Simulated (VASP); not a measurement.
NdTe:

```xyz
2
Lattice="0.0000 3.4450 3.4450 3.4450 0.0000 3.4450 3.4450 3.4450 0.0000" Properties=species:S:1:pos:R:3 pbc="T T T"
Nd    0.0000    0.0000    0.0000
Te    1.7225    1.7225    1.7225
```

The cell comes from a database or a generator and needn't be the stable form of this composition.

| Item | Value |
| --- | --- |
| Program | VASP 6.6.1 |
| Task | relaxation of cell and atoms |
| Functional | BLYP |
| Dispersion | D4 |
| Potentials or basis | VASP PAW PBE potentials, release 64 (Nd, Te) |
| Cutoff | 600 eV |
| k mesh | 5 × 5 × 5 |
| Occupations | fermi-dirac, width 0.05 eV |
| Spin | collinear spin, ferromagnetic start |
| Starting moments | [3.0, 0.0] μB |

At the start: pressure 5.1 GPa; volume 40.88 Å³/atom.

**Question.** Where does the relaxation end?

**Answer.** Over 5 steps the energy falls by 312.7 meV/atom and the volume is 47.83 Å³/atom (+17.0 %); space group F-43m (No. 216, to 0.05 Å); moment 4.00 μB per cell.

The path:
```
step  energy change (eV)  largest force (eV/Å)  pressure (GPa)  volume (Å³)
   1              0.0000                0.0000            5.06        81.77
   2             -0.6215                0.0000           -0.58        98.02
   3             -0.6228                0.0000           -0.47        97.63
   4             -0.6255                0.0000           -0.05        95.96
   5             -0.6255                0.0000            0.03        95.66
```

Final structure:
```
CELL_PARAMETERS angstrom
0.00000 3.62994 3.62994
3.62994 0.00000 3.62994
3.62994 3.62994 0.00000
ATOMIC_POSITIONS crystal
Nd 0.00000 0.00000 0.00000
Te 0.25000 0.25000 0.25000
```

Caveat: the magnetic or orbital state may not be the lowest; the electronic state changed during the relaxation; the volume moved by over 15 % at a fixed basis, so the end points are rough; the PAW data sets were made with another functional, which shifts forces and pressure a little; without U or exact exchange the f levels are misplaced, which can close gaps and shift moments and volumes; pairwise dispersion overbinds metals, which lowers pressure and volume.

Timing: the BLYP+D4 cell relaxation behind this (2 atoms in its input) took 6.4 min of wall time on one MPI rank of Intel Xeon Platinum 8488C (Sapphire Rapids). The command was `mpirun -np 1 vasp_std > vasp.out`. The host was shared with other jobs, which can slow a run.
